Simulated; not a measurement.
# Formation energy of CsCl-type YTe

Computed with an electronic-structure code (plane waves, PAW, 500 eV cutoff): r²SCAN, scalar-relativistic, no spin polarisation, Γ-centred 10×10×10 mesh, 0.05 eV Gaussian smearing; PAW files: the program's generated set soft_2.

This is a trial structure; measured cells of the compound in the Crystallography Open Database are in space group Fm-3m (rock salt).

Symmetry: Pm-3m, No. 221, cubic system. The conventional cell has a = 3.786 Å, b = 3.786 Å, c = 3.786 Å, α = 90.00°, β = 90.00°, γ = 90.00°. Y (site symmetry m-3m) has 8 Te at 3.28 Å as nearest neighbours. Te (site symmetry m-3m) is surrounded by 8 Y at 3.28 Å. (Shells end 15 % past the nearest neighbour.)

The elements were computed in their standard states with the same datasets, cutoff and functional. Absolute energies hang on the potentials; compare differences alone.

Energy of the relaxed cell (2 atoms, smearing extrapolated to zero): -10857.202 eV. Elements, in eV/atom: Y -3859.708, Te -6994.823.

Task: What is the formation energy?

Result: [-10857.202 − (1 × -3859.708 + 1 × -6994.823)] / 2 = -1.34 eV/atom, or -129 kJ per mole of atoms.

The value is for 0 K, without zero-point energy. A negative value shows stability against the elements alone, not against other compounds or structures.

With 27 valence electrons in the calculation's cell and no magnetic order, the bands, two electrons each, can't all be full or empty: band theory demands a metal. (Only strong correlation, outside this picture, could make a Mott insulator of it.) A formal count (Y³⁺, Te²⁻) leaves 1 electron a formula unit beyond the anions' closed shells. It goes into the bands above the anion p states, which fits the metal found.

These numbers lack spin–orbit coupling. Spin polarisation wasn't tried.

Timing: the r2SCAN single point behind this (2 atoms in its input) needed 16 s (wall time) on 2 threads of Arm Neoverse V2, with a peak memory of 0.49 GiB. The command was `dft run input.yaml --threads 2 --pin off --max-ram 2662MiB --backend cpu --events-out ev --progress --plain --runs-dir out`. The host was shared with other jobs. The program was a development build.
